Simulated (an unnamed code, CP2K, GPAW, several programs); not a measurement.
Al2GaN3 (ordering on zincblende): methods side by side

Al2GaN3, ordered on the zincblende lattice (P3m1) with 6 atoms a cell, relaxed with r2SCAN in the unnamed code, was computed with several methods. Space group P3m1 (No. 156), trigonal; conventional cell a = 3.120 Å, c = 7.644 Å, 10.74 Å³ an atom. Around Al lie 4 N at 1.88–1.90 Å; around Al lie 4 N at 1.89–1.90 Å; around Ga lie 4 N at 1.93–1.96 Å; around N lie 4 Al at 1.89–1.90 Å; around N lie 3 Al at 1.90 Å and 1 Ga at 1.96 Å; around N lie 1 Al at 1.88 Å and 3 Ga at 1.93 Å. Values at 0 K without nuclear motion; spin polarisation is off, and the phase may be a hypothetical one.

```
CELL_PARAMETERS angstrom
3.12028 0.00000 0.00000
-1.56014 2.70224 0.00000
0.00000 0.00000 7.64441
ATOMIC_POSITIONS crystal
Al 0.00000 0.00000 0.99738
Al 0.66667 0.33333 0.66882
Ga 0.33333 0.66667 0.33378
N 0.66667 0.33333 0.91666
N 0.33333 0.66667 0.58969
N 0.00000 0.00000 0.24366
```

Gaps and times are for a single point on this cell; volume and bulk modulus come from each method's own relaxation or energy curve at fixed shape, which is too stiff where a cell has free coordinates or axes. Times are rough, from shared hosts (Arm Neoverse V2), and each method has its own mesh and cell size. A double dagger marks a value from a curve with shape and coordinates held. Gaps from k meshes are read at a limited set of points (mesh, symmetry points, PBE's band edges), so each method's own least gap may be somewhat smaller. Minimal bases can be far off for gaps. GLLB-SC's gap includes the derivative discontinuity. d marks a direct gap, i an indirect one (no mark: not told apart), a dash a value that wasn't computed or didn't pass its checks.

| method | kind | gap (eV) | own volume (Å³/atom) | bulk modulus (GPa) | atoms computed | processor time |
| --- | --- | --- | --- | --- | --- | --- |
| light PBE (260 eV, its own mesh) | light plane-wave | 2.76 d | – | – | 6 | 2 s |
| PBE | semilocal | 3.01 d | 11.03 | 186‡ | 6 | 13 s |
| PBE/SZV (CP2K) | small basis | 3.23 d | 11.62‡ | 168‡ | 6 | – |
| GLLB-SC (GPAW) | model potential | 4.44 | – | – | 6 | – |
| r2SCAN | semilocal | 3.54 d | 10.74 | 206‡ | 6 | 26 s |
| PBE/DZVP (CP2K) | small basis | 3.07 d | 11.07‡ | 182‡ | 6 | – |

Against r2SCAN (3.54 eV) the nearest gap at the points sampled is that of PBE/SZV (CP2K) (-0.31 eV) and the farthest that of GLLB-SC (GPAW) (+0.90 eV). r2SCAN is only a yardstick of convenience: semilocal gaps usually lie below measured ones, which GLLB-SC and hybrids aim to mend.

Volumes against r2SCAN's: PBE +2.7 %.

Spin-orbit coupling is left out.
